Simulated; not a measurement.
Method: DFT PBE, scalar-relativistic, plane waves, PAW. Settings of the last relaxation (10-atom cell): 420 eV, 12×8×4 k points, Gaussian smearing of 0.10 eV, no spin polarisation.

Energies over the elements count from the elements' standard structures at the same level, with no fitted energy shifts.

Task: Suggest a trial structure for a monoclinic metal made of Si and Ta, with a formation energy near −0.23 eV/atom and about 16 Å³ per atom, in a cell of 10 atoms. Its symmetry should be P2_1/m (No. 11).

Result: Ta2Si3, space group P2_1/m (No. 11). Ta on its first site has 8 Si at 2.56–2.79 Å, 3 Ta at 3.20–3.38 Å and 2 Si at 3.33 Å; around Ta on its second site lie 6 Si at 2.61–2.62 Å and 7 Ta at 3.09–3.38 Å; around Si on a site of symmetry m lie 2 Si at 2.45 Å, 4 Ta at 2.56–2.79 Å and 2 Si at 2.99 Å; Si on a site of symmetry 1 has 3 Si at 2.43–2.53 Å and 5 Ta at 2.61–2.69 Å.

```
Ta Si
1.0
     3.37596    0.00000    0.00000
     0.00000    4.96789    0.00000
    -1.27569    0.00000    9.58386
Ta Si
4 6
Direct
  0.89247 0.75000 0.37453
  0.23208 0.25000 0.95956
  0.10753 0.25000 0.62547
  0.76792 0.75000 0.04044
  0.55234 0.25000 0.41826
  0.66933 0.99489 0.79816
  0.44766 0.75000 0.58174
  0.33067 0.49489 0.20184
  0.66933 0.50511 0.79816
  0.33067 0.00511 0.20184
```

The volume per atom is 16.07 Å³. The density is 9.22 g/cm³ and the formation energy is −0.23 eV/atom. The gap on the 12×8×4 mesh of the 10-atom cell is 0 eV (a metal).

It was reached by relaxing an invented guess, and it needn't be the stable form of this composition. Other answers may fit too; this one was computed.

Spin–orbit coupling, which can matter for Ta, is left out. This cell was reached by moving the atoms of another relaxed cell at random and relaxing again, last within the group found; it had no such test of its own.

Wall-clock times with 10 atoms in the input, where recorded: PBE single point, 11 s; PBE cell relaxation (2 runs), 1.9 to 9.8 min each. They ran on one thread of Arm Neoverse V2. Launch command: `dft run input.yaml --threads 1 --pin off --max-ram 2560MiB --backend cpu --events-out ev --progress --plain --runs-dir out`. This isn't a like-for-like benchmark. The hosts were shared, so the times are rough. The program was a development build.
